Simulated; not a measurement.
**Relaxing TaAl3**

All numbers below come from DFT PBE, scalar-relativistic, plane waves, PAW. Cutoff 420 eV, Γ-centred k mesh, Gaussian smearing, no spin polarisation in the final step.

The start puts TaAl3 on the Li3N structure type (P6/mmm, No. 191), with Ta in place of N, Al in place of Li, at a guessed volume.

```yaml
crystal:
  lattice:
    - [4.13290, 0.00000, 0.00000]
    - [-2.06645, 3.57920, 0.00000]
    - [0.00000, 0.00000, 4.36185]
  atoms:
    - { symbol: Ta, position: [0.00000, 0.00000, 0.00000] }
    - { symbol: Al, position: [0.00000, 0.00000, 0.50000] }
    - { symbol: Al, position: [0.33333, 0.66667, 0.00000] }
    - { symbol: Al, position: [0.66667, 0.33333, 0.00000] }
```

Cell and atoms relax at zero pressure; the relaxation can't lower the symmetry of the start. After a coarse first stage the cell is made exact in the group found at 0.06 Å.

Energies over the elements count from the elements' standard structures at the same level, with no empirical corrections.

(1) What does it relax into?

(2) What are its volume, energy, density and gap?

Results:

(1) It keeps P6/mmm (No. 191). The result has the Li3N structure. Conventional cell: a = 4.689 Å, c = 5.178 Å. Ta has 8 Al at 2.59–2.71 Å; Al on Wyckoff site b (1 atom of the primitive cell) is coordinated by 2 Ta at 2.59 Å; around Al on Wyckoff site c (2 atoms of the primitive cell) lie 3 Ta at 2.71 Å and 3 Al at 2.71 Å.

Space group P6/mmm (No. 191). a = 4.689 Å, b = 4.689 Å, c = 5.178 Å, α = 90.00°, β = 90.00°, γ = 120.00°
| atom | site | symmetry | x | y | z |
| --- | --- | --- | --- | --- | --- |
| Ta | 1a | 6/mmm | 0.0000 | 0.0000 | 0.0000 |
| Al | 1b | 6/mmm | 0.0000 | 0.0000 | 0.5000 |
| Al | 2c | -6m2 | 0.3333 | 0.6667 | 0.0000 |

(2) The volume per atom is 24.65 Å³, the density is 4.41 g/cm³ and the energy over the elements is 0.64 eV/atom. The gap on the 12×12×10 mesh is 0 eV (a metal).

The final run used a 12×12×10 mesh on its 4-atom cell and 0.10 eV smearing. The k mesh leaves about 4 meV/atom of noise in metals. Spin–orbit coupling is left out. Symmetry constrained the relaxation, so the result can be a saddle point. The steps took of the order of 17 core-seconds in all.

Cost: 3 runs of about 0.29 core-minutes in all, on AMD EPYC 9B45 (Zen 5) (shared hosts).